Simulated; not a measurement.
**ThSi₂ in the MoSi2-type structure**

Level of theory: DFT, PBE, scalar-relativistic, no spin polarisation; plane waves to 420 eV with PAW datasets, 14×14×14 k-mesh, Gaussian smearing of 0.05 eV; PAW files: the program's generated set soft_2.

```cif
data_structure
_symmetry_space_group_name_H-M 'P 1'
_symmetry_Int_Tables_number 1
_cell_length_a 5.7057
_cell_length_b 5.7057
_cell_length_c 5.7057
_cell_angle_alpha 144.812
_cell_angle_beta 144.812
_cell_angle_gamma 50.614
_cell_volume 61.37
loop_
_atom_site_label
_atom_site_type_symbol
_atom_site_fract_x
_atom_site_fract_y
_atom_site_fract_z
_atom_site_occupancy
Th1 Th 0.00000 0.00000 0.00000 1
Si1 Si 0.29531 0.29531 0.00000 1
Si2 Si 0.70469 0.70469 0.00000 1
```

This is a trial structure; measured cells of the compound in the Crystallography Open Database are in space group P6/mmm.

The cell above was scaled in volume, and shape and atoms were relaxed at each volume within its symmetry. Energies are counted from the cell above.

| V (Å³/atom) | ΔE (meV/atom) | P from the stress (GPa) |
| --- | --- | --- |
| 19.331 | 20.10 | 6.07 |
| 19.638 | 10.33 | 4.22 |
| 20.047 | 2.48 | 2.00 |
| 20.456 | 0.00 | 0.00 |
| 20.866 | 2.34 | -1.76 |
| 21.275 | 8.86 | -3.34 |
| 21.888 | 25.76 | -5.48 |
| 22.502 | 50.32 | -7.31 |

Q: Do the energies and the pressures agree? Compare −ΔE/ΔV between neighbouring points (1 meV/Å³ = 0.1602 GPa) with the mean of their pressures.

A: 
| interval (Å³/atom) | −ΔE/ΔV (GPa) | mean P (GPa) |
| --- | --- | --- |
| 19.33 to 19.64 | 5.1 | 5.1 |
| 19.64 to 20.05 | 3.1 | 3.1 |
| 20.05 to 20.46 | 1.0 | 1.0 |
| 20.46 to 20.87 | -0.9 | -0.9 |
| 20.87 to 21.27 | -2.6 | -2.5 |
| 21.27 to 21.89 | -4.4 | -4.4 |
| 21.89 to 22.50 | -6.4 | -6.4 |
They differ by 0.04 GPa at most.

Q: What do the two routes give for V0, B0 and B0′?

A: A third-order Birch–Murnaghan fit of the energies: V0 = 20.46 Å³/atom, B0 = 93 GPa, B0′ = 4.3. A polynomial of P in ln V, with B = −dP/d ln V at P = 0: V0 = 20.46 Å³/atom, B0 = 94 GPa, B0′ = 4.6.

B0·V0 = 93.5 GPa × 20.46 Å³ = 11.94 eV/atom sets the scale: near the minimum ΔE ≈ ½ B0 V0 x², with x = V/V0 − 1, and a pressure of 0.9 GPa squeezes the volume by about 1 %. At the ends of the curve: x = −5.5 % predicts 18.2 meV/atom and the run gives 20.1; x = +10.0 % predicts 59.5 meV/atom and the run gives 50.3. The lopsidedness is anharmonic: atoms resist being pushed together more than being pulled apart.

Scalar-relativistic only: spin–orbit splittings of the heavy atoms' levels are missing. The run is a metal.

Wall-clock times with 3 atoms in the input, where recorded: PBE fixed-volume relaxation (7 runs), 29 to 41 s each; PBE single point, 46 s. They ran on 2 threads of Arm Neoverse V1. Launch command: `dft run input.yaml --threads 2 --pin off --max-ram 3072MiB --backend cpu --events-out ev --progress --plain --runs-dir out`. Each time covers all that its run computed. The hosts were shared, so the times are rough. The program was a development build.
